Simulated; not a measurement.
All numbers below come from DFT PBE, scalar-relativistic, plane waves, PAW. All cells share a 420 eV cutoff and Γ-centred k meshes spaced at most about 0.3 Å⁻¹ (about 0.25 or finer for metals, 2π included). No spin polarisation.

These are static total energies at zero pressure.

Task: Order these relaxed structures of Y2Si3O by energy, lowest first, with the energy over the lowest of them.
A.

```
Y Si O
1.0
     4.98060    0.00000    0.00000
    -2.49030    4.31333    0.00000
     0.00000    0.00000    5.26244
Y Si O
2 3 1
Direct
  0.33333 0.66667 0.00000
  0.66667 0.33333 0.00000
  0.50000 0.00000 0.50000
  0.00000 0.50000 0.50000
  0.50000 0.50000 0.50000
  0.00000 0.00000 0.00000
```

B.

```
Y Si O
1.0
     4.56201   -1.71556    0.00000
     4.56201    1.71556    0.00000
    -0.83518    0.00000    7.58606
Y Si O
2 3 1
Direct
  0.44200 0.44200 0.78901
  0.55800 0.55800 0.21099
  0.29101 0.29101 0.40210
  0.70900 0.70900 0.59789
  0.00000 0.00000 0.50000
  0.00000 0.00000 0.00000
```

C.

```
Y Si O
1.0
     3.40455    0.00000    0.00000
     0.00000    3.40455    0.00000
     0.00000    0.00000    9.34075
Y Si O
2 3 1
Direct
  0.00000 0.50000 0.75768
  0.50000 0.00000 0.24232
  0.50000 0.50000 0.00000
  0.00000 0.50000 0.44990
  0.50000 0.00000 0.55010
  0.00000 0.00000 0.00000
```

Result: B (0 meV/atom), C (564 meV/atom), A (893 meV/atom). Forms: B C2/m; C P-4m2; A P6/mmm. B holds Si–Si chains (shortest 2.45 Å); A holds Si–Si nets (shortest 2.49 Å) (bonds between like non-metal atoms; other contacts aren't counted). Origin: A and C, invented; B, invented, then shaken at random and relaxed again.

Cells relaxed within their symmetry can be saddle points. Some candidate types were left out of the draw beforehand, so a known form may be missing.
